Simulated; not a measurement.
# TiO: what the functional changes

How much do pressure and electronic structure of TiO hang on the functional? The cell is held and solved under LDA, PBEsol, r²SCAN. Some runs scale the volume too.

Method: DFT, scalar-relativistic, functionals as named in each step.

## 1. The starting structure

The structure is cubic, space group Fm-3m (No. 225). The conventional cell has a = 4.293 Å, b = 4.293 Å, c = 4.293 Å, α = 90.00°, β = 90.00°, γ = 90.00°. Around Ti (site symmetry m-3m) lie 6 O at 2.15 Å. O (site symmetry m-3m) is surrounded by 6 Ti at 2.15 Å.

Structure file:

```xyz
2
Lattice="0.0000 2.1465 2.1465 2.1465 0.0000 2.1465 2.1465 2.1465 0.0000" Properties=species:S:1:pos:R:3 pbc="T T T"
Ti    0.0000    0.0000    0.0000
O     2.1465    2.1465    2.1465
```

Atoms are numbered in the order of the input: Ti1, O2.

## 2. LDA, LAPW

Contents of input.yaml:

```yaml
crystal:
  lattice:
    - [0.0, 2.1465, 2.1465]
    - [2.1465, 0.0, 2.1465]
    - [2.1465, 2.1465, 0.0]
  atoms:
    - { symbol: Ti, position: [0.0, 0.0, 0.0] }
    - { symbol: O, position: [0.5, 0.5, 0.5] }
kpoints:
  mp_grid: { grid: [16, 16, 16] }
  band_path:
    path:
      - [0.0, 0.0, 0.0]
      - [0.5, 0.0, 0.5]
      - [0.625, 0.25, 0.625]
      - [0.375, 0.375, 0.75]
      - [0.0, 0.0, 0.0]
      - [0.5, 0.5, 0.5]
      - [0.5, 0.25, 0.75]
      - [0.5, 0.0, 0.5]
    npoints: 5
scf:
  occupations: { method: fermi_dirac, width: 0.05 }
hamiltonian:
  xc: lda
  pseudopotentials: { kind: all_electron, lapw: { basis_error: 0.00025 } }
output:
  forces: true
  stress: true
  eigenvalues: true
```

The program printed, shortened:

```text
LAPW: plane waves up to 10.222 Å⁻¹, error target 2.5e-4 eV per atom; small_component_spin mean_spin; O in spheres of 0.993 Å, 8 of its electrons in bands, Dirac shells []; Ti in spheres of 1.154 Å, 20 of its electrons in bands, Dirac shells []
[...]
Pseudopotentials: kind: all_electron
Pseudopotential: Ti, LAPW, valence charge 20, Koelling and Harmon's equation, gaussian nucleus
Pseudopotential: O, LAPW, valence charge 8, Koelling and Harmon's equation, gaussian nucleus
Functional definition: SPW92
[...]
Crystal: 2 atoms, lattice volume = 19.780 Å³
Basis set: ecut = 398.0687163876939 eV, 339 PW (Γ), exchange–correlation at level 2
Bands: 18, of which v1, the nominal top of the filled ones, is band 14 counted from 1 (13 counted from 0)
Symmetry: 48 space group operations
Space group: Fm-3m (ITA 225), of the structure as read, at distance tolerance 2.7e-5 Å
k-points: 145 of 4096
[...]
SCF iter   1: F=—  HF=-25223.901480 eV  |F-HF|=—  |Δ(HF+E_count)|=         —  Δρ=9.13e-2  dr2=1.83e0  ethr=6.53e-3  ⟨swp⟩=2.0  Hψ=16638  notcnv=0
[...]
the basis was enlarged: its passes take 363.1 KiB over the memory plan, 1 of 1 planned eigensolver slots
[...]
SCF iter   8: F=-25222.845786 eV  HF=-25222.845786 eV  |F-HF|=4.62e-10  |Δ(HF+E_count)|=   4.23e-8  Δρ=1.07e-6  dr2=2.07e-10  ethr=2.62e-10  ⟨swp⟩=2.0  Hψ=8630  notcnv=0
[...]
NSCF: frozen V_eff on 36 k-points
SCF converged after 8 iterations
Free energy (F): -25222.845786 eV
[...]
E sigma→0 (E₀):  -25222.840356 eV
Entropy (-TS):   -0.010860 eV (-5.430 meV/atom)
Fermi energy:    17.318199 eV
[...]
--- Forces (eV/Å), atoms counted from 1 ---
  atom   1  Ti     0.00000000    -0.00000000    -0.00000000
  atom   2  O     -0.00000000     0.00000000     0.00000000
[...]
--- Stress (GPa, compression-positive) ---
      -17.775165       0.000000       0.000000
        0.000000     -17.775165      -0.000000
        0.000000      -0.000000     -17.775165
  P = ⅓ Tr σ = -17.7752 GPa (-177.752 kbar)
--- Band table (eV; the first three rows and the last of 145) ---
  k-point 0: bands = ["-513.1529", "-487.7074", "-421.6260", "-421.6260", "-421.6260", "-40.1671", "-16.5182", "-16.5182", "-16.5182", "-4.6348", "11.7058", "11.7058", "11.7058", "16.2810", "16.2810", "16.2810", "17.4883", "17.4883", "18.0842", "29.5580", "36.1167", "36.1167"]
[...]
```

Run time: 60 s. Hardware: 1 thread, shared host.

Result: pressure -17.78 GPa; no gap.

## 3. LDA, PAW

input.yaml: that of step 2 with these lines changed.

```diff
@@ -25,3 +25,3 @@
   xc: lda
-  pseudopotentials: { kind: all_electron, lapw: { basis_error: 0.00025 } }
+  pseudopotentials: { kind: paw }
 output:
@@ -30 +30,2 @@
   eigenvalues: true
+  efg: { contact_densities: true }
```

The program printed, shortened:

```text
[...]
Pseudopotentials: kind: paw
Pseudopotential: Ti, paw, valence charge 12, recommended cutoff 420 eV (normal)
Pseudopotential: O, paw, valence charge 6, recommended cutoff 420 eV (normal)
Functional definition: SPW92
[...]
Crystal: 2 atoms, lattice volume = 19.780 Å³
Basis set: ecut = 420 eV, 387 PW (Γ)
Bands: 13, of which v1, the nominal top of the filled ones, is band 9 counted from 1 (8 counted from 0)
Symmetry: 48 space group operations
Space group: Fm-3m (ITA 225), of the structure as read, at distance tolerance 2.7e-5 Å
k-points: 145 of 4096
[...]
SCF iter   1: F=—  HF=-3008.095734 eV  |F-HF|=—  |Δ(HF+E_count)|=         —  Δρ=1.84e-2  dr2=5.97e-2  ethr=1.77e-3  ⟨swp⟩=4.9  Hψ=19860  notcnv=0
[...]
SCF iter   6: F=-3008.080880 eV  HF=-3008.080880 eV  |F-HF|=1.36e-11  |Δ(HF+E_count)|=   4.38e-9  Δρ=7.25e-7  dr2=3.17e-11  ethr=4.43e-10  ⟨swp⟩=4.7  Hψ=8905  notcnv=0
[...]
  atom   1  Ti    -0.00000000     0.00000000    -0.00000000
  atom   2  O      0.00000000     0.00000000     0.00000000
[...]
--- Stress (GPa, compression-positive) ---
      -17.833481       0.000000      -0.000000
        0.000000     -17.833481       0.000000
        0.000000      -0.000000     -17.833481
  P = ⅓ Tr σ = -17.8335 GPa (-178.335 kbar)
--- PAW observables at the nuclei: V_zz in 10²¹ V/m², potentials from the cell's mean, atoms counted from 1 ---
  atom   1  Ti V_zz =    -0.000000   η = 0.0000   by run symmetry: forbidden
            electrostatic potential = -2533.473306 V   contact ρ = 56411.649817 e/Å³
  atom   2  O  V_zz =    +0.000000   η = 0.0000   by run symmetry: forbidden
            electrostatic potential = -627.826433 V   contact ρ = 2123.424053 e/Å³
--- Band table (eV; the first three rows and the last of 145) ---
  k-point 0: bands = ["-40.5773", "-16.9252", "-16.9252", "-16.9252", "-5.0389", "11.3057", "11.3057", "11.3057", "15.8837", "15.8837", "15.8837", "17.0915", "17.0915", "17.6789", "29.1430", "35.7159", "35.7159"]
[...]
```

Wall time 8.2 s (1 thread, shared host).

In short: pressure -17.83 GPa; no gap.

## 4. PBEsol, LAPW

input.yaml: that of step 3 with these lines changed.

```diff
@@ -24,4 +24,4 @@
 hamiltonian:
-  xc: lda
-  pseudopotentials: { kind: paw }
+  xc: pbesol
+  pseudopotentials: { kind: all_electron, lapw: { basis_error: 0.00025 } }
 output:
@@ -30,2 +30 @@
   eigenvalues: true
-  efg: { contact_densities: true }
```

The program printed, shortened:

```text
LAPW: plane waves up to 10.241 Å⁻¹, error target 2.5e-4 eV per atom; small_component_spin mean_spin; O in spheres of 0.991 Å, 8 of its electrons in bands, Dirac shells []; Ti in spheres of 1.155 Å, 20 of its electrons in bands, Dirac shells []
[...]
Pseudopotentials: kind: all_electron
Pseudopotential: Ti, LAPW, valence charge 20, Koelling and Harmon's equation, gaussian nucleus
Pseudopotential: O, LAPW, valence charge 8, Koelling and Harmon's equation, gaussian nucleus
Functional definition: PBEsol
[...]
Crystal: 2 atoms, lattice volume = 19.780 Å³
Basis set: ecut = 399.5878161012637 eV, 339 PW (Γ), exchange–correlation at level 2
Bands: 18, of which v1, the nominal top of the filled ones, is band 14 counted from 1 (13 counted from 0)
Symmetry: 48 space group operations
Space group: Fm-3m (ITA 225), of the structure as read, at distance tolerance 2.7e-5 Å
k-points: 145 of 4096
[...]
the basis was enlarged: its passes take 861.7 KiB over the memory plan, 1 of 1 planned eigensolver slots
[...]
SCF iter   8: F=-25251.682282 eV  HF=-25251.682282 eV  |F-HF|=3.02e-10  |Δ(HF+E_count)|=   1.48e-7  Δρ=1.41e-6  dr2=3.24e-10  ethr=1.22e-9  ⟨swp⟩=2.0  Hψ=8626  notcnv=0
[...]
NSCF: frozen V_eff on 36 k-points
SCF converged after 8 iterations
Free energy (F): -25251.682282 eV
[...]
E sigma→0 (E₀):  -25251.676930 eV
Entropy (-TS):   -0.010704 eV (-5.352 meV/atom)
Fermi energy:    17.561667 eV
[...]
--- Forces (eV/Å), atoms counted from 1 ---
  atom   1  Ti     0.00000000    -0.00000000     0.00000000
  atom   2  O     -0.00000000    -0.00000000    -0.00000000
[...]
--- Stress (GPa, compression-positive) ---
      -10.800366      -0.000000      -0.000000
       -0.000000     -10.800366       0.000000
       -0.000000       0.000000     -10.800366
  P = ⅓ Tr σ = -10.8004 GPa (-108.004 kbar)
--- Band table (eV; the first three rows and the last of 145) ---
[... band rows left out ...]
[...]
```

It took 60 s on 1 thread, shared host.

This run gives: pressure -10.80 GPa; no gap.

## 5. PBEsol, PAW

input.yaml: that of step 4 with these lines changed.

```diff
@@ -25,3 +25,3 @@
   xc: pbesol
-  pseudopotentials: { kind: all_electron, lapw: { basis_error: 0.00025 } }
+  pseudopotentials: { kind: paw }
 output:
@@ -30 +30,2 @@
   eigenvalues: true
+  efg: { contact_densities: true }
```

The program printed, shortened:

```text
[...]
Pseudopotentials: kind: paw
Pseudopotential: Ti, paw, valence charge 12, recommended cutoff 420 eV (normal)
Pseudopotential: O, paw, valence charge 6, recommended cutoff 420 eV (normal)
Functional definition: PBEsol
[...]
Crystal: 2 atoms, lattice volume = 19.780 Å³
Basis set: ecut = 420 eV, 387 PW (Γ), exchange–correlation on 48×48×48 points (8 copies of the dense FFT grid, shifted against one another)
Bands: 13, of which v1, the nominal top of the filled ones, is band 9 counted from 1 (8 counted from 0)
Symmetry: 48 space group operations
Space group: Fm-3m (ITA 225), of the structure as read, at distance tolerance 2.7e-5 Å
k-points: 145 of 4096
[...]
SCF iter   1: F=—  HF=-3037.064425 eV  |F-HF|=—  |Δ(HF+E_count)|=         —  Δρ=1.83e-2  dr2=5.49e-2  ethr=1.77e-3  ⟨swp⟩=4.9  Hψ=19585  notcnv=0
[...]
  atom   1  Ti    -0.00000000     0.00000000     0.00000000
  atom   2  O      0.00000000    -0.00000000     0.00000000
[...]
--- Stress (GPa, compression-positive) ---
      -10.791895       0.000000      -0.000000
        0.000000     -10.791895       0.000000
        0.000000       0.000000     -10.791895
  P = ⅓ Tr σ = -10.7919 GPa (-107.919 kbar)
--- PAW observables at the nuclei: V_zz in 10²¹ V/m², potentials from the cell's mean, atoms counted from 1 ---
  atom   1  Ti V_zz =    +0.000000   η = 0.0000   by run symmetry: forbidden
            electrostatic potential = -2533.473545 V   contact ρ = 56631.041853 e/Å³
  atom   2  O  V_zz =    -0.000000   η = 0.0000   by run symmetry: forbidden
            electrostatic potential = -627.739489 V   contact ρ = 2142.186188 e/Å³
--- Band table (eV; the first three rows and the last of 145) ---
  k-point 0: bands = ["-40.6664", "-16.8198", "-16.8198", "-16.8198", "-5.0266", "11.5348", "11.5348", "11.5348", "16.1362", "16.1362", "16.1362", "17.3887", "17.3887", "17.7840", "29.2366", "35.9158", "35.9158"]
[...]
```

Run time: 8.5 s. Hardware: 1 thread, shared host.

Result: pressure -10.79 GPa; no gap.

## 6. PBEsol, LAPW, volume × 0.96

Contents of input.yaml:

```yaml
crystal:
  lattice:
    - [0.0, 2.117489687, 2.117489687]
    - [2.117489687, 0.0, 2.117489687]
    - [2.117489687, 2.117489687, 0.0]
  atoms:
    - { symbol: Ti, position: [0.0, 0.0, 0.0] }
    - { symbol: O, position: [0.5, 0.5, 0.5] }
kpoints:
  mp_grid: { grid: [16, 16, 16] }
scf:
  occupations: { method: fermi_dirac, width: 0.05 }
hamiltonian:
  xc: pbesol
  pseudopotentials: { kind: all_electron, lapw: { basis_error: 0.00025 } }
output:
  forces: true
  stress: true
  eigenvalues: true
```

The program printed, shortened:

```text
LAPW: plane waves up to 10.379 Å⁻¹, error target 2.5e-4 eV per atom; small_component_spin mean_spin; O in spheres of 0.978 Å, 8 of its electrons in bands, Dirac shells []; Ti in spheres of 1.139 Å, 20 of its electrons in bands, Dirac shells []
[...]
Pseudopotentials: kind: all_electron
Pseudopotential: Ti, LAPW, valence charge 20, Koelling and Harmon's equation, gaussian nucleus
Pseudopotential: O, LAPW, valence charge 8, Koelling and Harmon's equation, gaussian nucleus
Functional definition: PBEsol
[...]
Crystal: 2 atoms, lattice volume = 18.989 Å³
Basis set: ecut = 410.4271608002244 eV, 339 PW (Γ), exchange–correlation at level 2
Bands: 18, of which v1, the nominal top of the filled ones, is band 14 counted from 1 (13 counted from 0)
Symmetry: 48 space group operations
Space group: Fm-3m (ITA 225), of the structure as read, at distance tolerance 2.7e-5 Å
k-points: 145 of 4096
[...]
the basis was enlarged: its passes take 837.9 KiB over the memory plan, 1 of 1 planned eigensolver slots
[...]
SCF iter   8: F=-25251.714367 eV  HF=-25251.714367 eV  |F-HF|=6.08e-10  |Δ(HF+E_count)|=   1.84e-7  Δρ=1.77e-6  dr2=5.11e-10  ethr=1.50e-9  ⟨swp⟩=2.0  Hψ=8622  notcnv=0
[...]
SCF converged after 8 iterations
Free energy (F): -25251.714367 eV
[...]
E sigma→0 (E₀):  -25251.709305 eV
Entropy (-TS):   -0.010124 eV (-5.062 meV/atom)
Fermi energy:    18.384494 eV
[...]
--- Forces (eV/Å), atoms counted from 1 ---
  atom   1  Ti     0.00000000    -0.00000000    -0.00000000
  atom   2  O     -0.00000000     0.00000000     0.00000000
[...]
--- Stress (GPa, compression-positive) ---
       -1.853697       0.000000      -0.000000
        0.000000      -1.853697      -0.000000
       -0.000000      -0.000000      -1.853697
  P = ⅓ Tr σ = -1.8537 GPa (-18.537 kbar)
--- Band table (eV; the first three rows and the last of 145) ---
[... band rows left out ...]
[...]
```

Wall time 56 s (1 thread, shared host).

Result: pressure -1.85 GPa; no gap.

## 7. PBEsol, PAW, volume × 0.96

input.yaml: that of step 6 with these lines changed.

```diff
@@ -14,3 +14,3 @@
   xc: pbesol
-  pseudopotentials: { kind: all_electron, lapw: { basis_error: 0.00025 } }
+  pseudopotentials: { kind: paw }
 output:
@@ -19 +19,2 @@
   eigenvalues: true
+  efg: { contact_densities: true }
```

The program printed, shortened:

```text
[...]
Pseudopotentials: kind: paw
Pseudopotential: Ti, paw, valence charge 12, recommended cutoff 420 eV (normal)
Pseudopotential: O, paw, valence charge 6, recommended cutoff 420 eV (normal)
Functional definition: PBEsol
[...]
Crystal: 2 atoms, lattice volume = 18.989 Å³
Basis set: ecut = 420 eV, 339 PW (Γ), exchange–correlation on 48×48×48 points (8 copies of the dense FFT grid, shifted against one another)
Bands: 13, of which v1, the nominal top of the filled ones, is band 9 counted from 1 (8 counted from 0)
Symmetry: 48 space group operations
Space group: Fm-3m (ITA 225), of the structure as read, at distance tolerance 2.7e-5 Å
k-points: 145 of 4096
[...]
SCF iter   1: F=—  HF=-3037.097002 eV  |F-HF|=—  |Δ(HF+E_count)|=         —  Δρ=1.89e-2  dr2=5.62e-2  ethr=1.77e-3  ⟨swp⟩=4.8  Hψ=19726  notcnv=0
[...]
  atom   1  Ti    -0.00000000     0.00000000     0.00000000
  atom   2  O      0.00000000    -0.00000000     0.00000000
[...]
--- Stress (GPa, compression-positive) ---
       -1.862193       0.000000       0.000000
       -0.000000      -1.862193       0.000000
       -0.000000       0.000000      -1.862193
  P = ⅓ Tr σ = -1.8622 GPa (-18.622 kbar)
--- PAW observables at the nuclei: V_zz in 10²¹ V/m², potentials from the cell's mean, atoms counted from 1 ---
  atom   1  Ti V_zz =    +0.000000   η = 0.0000   by run symmetry: forbidden
            electrostatic potential = -2534.415417 V   contact ρ = 56631.437900 e/Å³
  atom   2  O  V_zz =    +0.000000   η = 0.0000   by run symmetry: forbidden
            electrostatic potential = -628.489480 V   contact ρ = 2142.000442 e/Å³
--- Band table (eV; the first three rows and the last of 145) ---
  k-point 0: bands = ["-39.8448", "-15.9693", "-15.9693", "-15.9693", "-4.5073", "12.1937", "12.1937", "12.1937", "16.8726", "16.8726", "16.8726", "18.1970", "18.1970", "18.8936", "30.1517", "37.2345", "37.2345"]
[...]
```

It took 6.9 s on 1 thread, shared host.

In short: pressure -1.86 GPa; no gap.

## 8. r²SCAN, LAPW

Contents of input.yaml:

```yaml
crystal:
  lattice:
    - [0.0, 2.1465, 2.1465]
    - [2.1465, 0.0, 2.1465]
    - [2.1465, 2.1465, 0.0]
  atoms:
    - { symbol: Ti, position: [0.0, 0.0, 0.0] }
    - { symbol: O, position: [0.5, 0.5, 0.5] }
kpoints:
  mp_grid: { grid: [16, 16, 16] }
  band_path:
    path:
      - [0.0, 0.0, 0.0]
      - [0.5, 0.0, 0.5]
      - [0.625, 0.25, 0.625]
      - [0.375, 0.375, 0.75]
      - [0.0, 0.0, 0.0]
      - [0.5, 0.5, 0.5]
      - [0.5, 0.25, 0.75]
      - [0.5, 0.0, 0.5]
    npoints: 5
scf:
  occupations: { method: fermi_dirac, width: 0.05 }
hamiltonian:
  xc: r2scan
  pseudopotentials: { kind: all_electron, lapw: { basis_error: 0.00025 } }
output:
  forces: true
  stress: true
  eigenvalues: true
```

The program printed, shortened:

```text
LAPW: plane waves up to 10.232 Å⁻¹, error target 2.5e-4 eV per atom; small_component_spin mean_spin; O in spheres of 0.992 Å, 8 of its electrons in bands, Dirac shells []; Ti in spheres of 1.154 Å, 20 of its electrons in bands, Dirac shells []
[...]
Pseudopotentials: kind: all_electron
Pseudopotential: Ti, LAPW, valence charge 20, Koelling and Harmon's equation, gaussian nucleus
Pseudopotential: O, LAPW, valence charge 8, Koelling and Harmon's equation, gaussian nucleus
Functional definition: r2SCAN
[...]
Crystal: 2 atoms, lattice volume = 19.780 Å³
Basis set: ecut = 398.91843275974156 eV, 339 PW (Γ), exchange–correlation at level 3
Bands: 18, of which v1, the nominal top of the filled ones, is band 14 counted from 1 (13 counted from 0)
Symmetry: 48 space group operations
Space group: Fm-3m (ITA 225), of the structure as read, at distance tolerance 2.7e-5 Å
k-points: 145 of 4096
[...]
the basis was enlarged: its passes take 5.4 MiB over the memory plan, 1 of 1 planned eigensolver slots
[...]
SCF iter   2: F=-25290.577505 eV  HF=-25290.577504 eV  |F-HF|=9.03e-7  |Δ(HF+E_count)|=   2.60e-6  Δρ=2.14e-5  dr2=1.42e-8  dr2_τ=5.10e-8  ethr=3.14e-10  ⟨swp⟩=3.0  Hψ=9503  notcnv=0
[...]
the run goes on from the SCF that solved its state again
NSCF: frozen V_eff on 36 k-points
SCF converged after 9 iterations
Free energy (F): -25290.577505 eV
[...]
E sigma→0 (E₀):  -25290.572071 eV
Entropy (-TS):   -0.010868 eV (-5.434 meV/atom)
Fermi energy:    17.852373 eV
[...]
--- Forces (eV/Å), atoms counted from 1 ---
  atom   1  Ti     0.00000000    -0.00000000    -0.00000000
  atom   2  O      0.00000000     0.00000000    -0.00000000
[...]
--- Stress (GPa, compression-positive) ---
       -5.999679      -0.000000       0.000000
       -0.000000      -5.999679      -0.000000
        0.000000      -0.000000      -5.999679
  P = ⅓ Tr σ = -5.9997 GPa (-59.997 kbar)
--- Band table (eV; the first three rows and the last of 145) ---
[... band rows left out ...]
[...]
```

It took 1.8 min on 1 thread, shared host.

In short: pressure -6.00 GPa; no gap.

## 9. r²SCAN, PAW

input.yaml: that of step 8 with these lines changed.

```diff
@@ -25,3 +25,3 @@
   xc: r2scan
-  pseudopotentials: { kind: all_electron, lapw: { basis_error: 0.00025 } }
+  pseudopotentials: { kind: paw }
 output:
@@ -30 +30,2 @@
   eigenvalues: true
+  efg: { contact_densities: true }
```

The program printed, shortened:

```text
[...]
Pseudopotentials: kind: paw
Pseudopotential: Ti, paw, valence charge 12, recommended cutoff 500 eV (meta_gga)
Pseudopotential: O, paw, valence charge 6, recommended cutoff 500 eV (meta_gga)
Functional definition: r2SCAN
[...]
Crystal: 2 atoms, lattice volume = 19.780 Å³
Basis set: ecut = 500 eV, 531 PW (Γ), exchange–correlation on 96×96×96 points (64 copies of the dense FFT grid, shifted against one another)
Bands: 13, of which v1, the nominal top of the filled ones, is band 9 counted from 1 (8 counted from 0)
Symmetry: 48 space group operations
Space group: Fm-3m (ITA 225), of the structure as read, at distance tolerance 2.7e-5 Å
k-points: 145 of 4096
[...]
SCF iter   1: F=—  HF=-3075.227692 eV  |F-HF|=—  |Δ(HF+E_count)|=         —  Δρ=1.43e-2  dr2=3.47e-2  dr2_τ=9.31e-2  ethr=1.77e-3  ⟨swp⟩=4.7  Hψ=9166  notcnv=0
[...]
--- Forces (eV/Å), atoms counted from 1 ---
  atom   1  Ti    -0.00000000     0.00000000    -0.00000000
  atom   2  O      0.00000000    -0.00000000    -0.00000000
[...]
--- Stress (GPa, compression-positive) ---
       -5.790943      -0.000000       0.000000
       -0.000000      -5.790943      -0.000000
        0.000000      -0.000000      -5.790943
  P = ⅓ Tr σ = -5.7909 GPa (-57.909 kbar)
--- PAW observables at the nuclei: V_zz in 10²¹ V/m², potentials from the cell's mean, atoms counted from 1 ---
  atom   1  Ti V_zz =    +0.000000   η = 0.0000   by run symmetry: forbidden
            electrostatic potential = -2533.039669 V   contact ρ = 56713.576785 e/Å³
  atom   2  O  V_zz =    -0.000000   η = 0.0000   by run symmetry: forbidden
            electrostatic potential = -628.490238 V   contact ρ = 2150.555656 e/Å³
--- Band table (eV; the first three rows and the last of 145) ---
  k-point 0: bands = ["-43.0484", "-18.0618", "-18.0618", "-18.0618", "-6.2482", "11.3418", "11.3418", "11.3418", "16.4227", "16.4227", "16.4227", "17.9553", "17.9553"]
[...]
```

Run time: 13 s. Hardware: 1 thread, shared host.

Read from it: pressure -5.79 GPa; no gap.

## 10. Functionals side by side

```
                        run  pressure (GPa)  SCF cycles, all passes
                  LDA, LAPW          -17.78                       8
                   LDA, PAW          -17.83                       6
               PBEsol, LAPW          -10.80                       8
                PBEsol, PAW          -10.79                       6
PBEsol, LAPW, volume × 0.96           -1.85                       8
 PBEsol, PAW, volume × 0.96           -1.86                       6
               r²SCAN, LAPW           -6.00                       9
                r²SCAN, PAW           -5.79                       7
```

## 11. What came out

```
                             quantity       value
                 pressure, LDA (LAPW)  -17.78 GPa
              pressure, PBEsol (LAPW)  -10.80 GPa
              pressure, r²SCAN (LAPW)   -6.00 GPa
pressure, PBEsol, LAPW, volume × 0.96   -1.85 GPa
```

In words: At the same cell the pressure rises in the order LDA (-17.8 GPa) < PBEsol (-10.8 GPa) < r²SCAN (-6.0 GPa) (LAPW): the lower it is, the smaller the cell that the functional wants. A straight line through the two PBEsol volumes puts zero pressure near 9.41 Å³/atom. Over the pairs set side by side here (LDA, PBEsol, PBEsol, r²SCAN), PAW stays within 0.21 GPa of LAPW.
